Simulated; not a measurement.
Computed with DFT PBE, scalar-relativistic, plane waves, PAW. All cells share a 420 eV cutoff and Γ-centred k meshes spaced about 0.3 Å⁻¹ or finer (0.25 for metals, 2π included). Collinear spin where magnetic atoms keep a moment.

Relaxed structures of TiGa₂S₄, with energies over the first row. Coordination counts S atoms around Ga and Ti (those within 1.25 times the shortest such distance or 1.15 times the sum of covalent radii, 1.27 where that leaves under three).

```
#                form                               sites  V (Å³/atom)  coordination  ΔE (meV/atom)     moments
1                P3m1  Ti 1a; Ga 1b, 1b; S 1a, 1a, 1c, 1b         24.0    Ti 6, Ga 3              0  no moments
2  spinel type, Fd-3m                Ti 8a; Ga 16d; S 32e         19.9    Ti 4, Ga 6            208  no moments
```

A further structure, relaxed alike (no moments):

```
Ti Ga S
1.0
     3.63845    0.00000    0.00000
    -1.81923    3.15099    0.00000
     0.00000    0.00000   13.41945
Ti Ga S
1 2 4
Direct
  0.00000 0.00000 0.00000
  0.66667 0.33333 0.72815
  0.33333 0.66667 0.27185
  0.66667 0.33333 0.89799
  0.33333 0.66667 0.65110
  0.33333 0.66667 0.10201
  0.66667 0.33333 0.34890
```

Question: Place it among the others.

Answer: It falls between rows 1 and 2, 62 meV/atom above row 1, with space group P-3m1 (No. 164) and 22.0 Å³/atom. Counting S atoms around Ga and Ti, this cell has Ti 6, Ga 4 and row 1 has Ti 6, Ga 3. Ti has 6 S at 2.51 Å; Ga has 4 S at 2.28–2.34 Å; S on its first site is surrounded by 1 Ga at 2.28 Å and 3 Ti at 2.51 Å; S on its second site has 3 Ga at 2.34 Å.

No dispersion correction is applied, so the spacing and binding between layers, chains or molecules are poorly described (P3m1, P-3m1), and this can change margins and order among such cells. Trial moments fell under 0.15 μB along the way in P3m1 and Fd-3m; another start might hold them. With atoms moved at random, row 1 and the further cell came back. Row 2 had no clear such test and can be a saddle point.

Time and hardware: 5 of the runs behind this (PBE cell relaxation; inputs of 7 to 14 atoms) took 91 s to 15 min of wall time each (median 3.8 min), on one thread of AMD EPYC (Zen 3). Launch command: `dft run input.yaml --threads 1 --pin off --max-ram 2560MiB --backend cpu --events-out ev --progress --plain --runs-dir out`. The hosts were shared with other jobs. The program was a development build.
